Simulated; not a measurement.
**ZrO2: ⁹¹Zr nuclear quadrupole resonance**

Cell: a COD entry, its atoms then relaxed with PBE in this cell.

```cif
data_ZrO2
_symmetry_space_group_name_H-M 'Pca2_1'
_symmetry_Int_Tables_number 29
_cell_length_a 5.2600
_cell_length_b 5.0680
_cell_length_c 5.0770
_cell_angle_alpha 90.000
_cell_angle_beta 90.000
_cell_angle_gamma 90.000
loop_
_atom_site_label
_atom_site_type_symbol
_atom_site_symmetry_multiplicity
_atom_site_Wyckoff_symbol
_atom_site_fract_x
_atom_site_fract_y
_atom_site_fract_z
Zr Zr 4 a 0.9690 0.7329 0.7535
O5 O 4 a 0.6315 0.9287 0.8894
O9 O 4 a 0.7672 0.4610 0.0011
```

One atom of each set is listed.

The numbers come from a DFT calculation (r2SCAN, plane waves and PAW, scalar-relativistic, 500 eV cutoff, Γ-centred 4×5×5 k-points, Fermi–Dirac smearing 0.02 eV).

⁹¹Zr: I = 5/2, Q = -176.0 mb (year-2017 value). Static lattice, zero field.

(1) Predict the zero-field ⁹¹Zr lines of each site.

## Answers

(1) For I = 5/2 and η = 0 the lines are 3|C_Q|/20 and twice that; η pulls their ratio below 2. At large η the states mix, and weaker lines appear at sums of the main ones; lines under 5 % of the strongest are left out.

| site | atoms | V_zz (10²¹ V/m²) | C_Q (MHz) | η | line frequencies (MHz) |
| --- | --- | --- | --- | --- | --- |
| Zr | 4 | 4.49 | -19.1 | 0.82 | 4.48, 5.21, 9.69 |

Without spin–orbit coupling (the program notes it for Zr) the gradients can shift by some per cent, and by up to a factor of two, as the program warns.

Hardware: 1 thread of Arm Neoverse V1 (aarch64; 8 cores open to the job, memory cap 2.5 GiB, no GPU), a shared host with a load of 0.7 a core. Wall time 71 s, CPU time 72 s, peak memory 0.67 GiB.
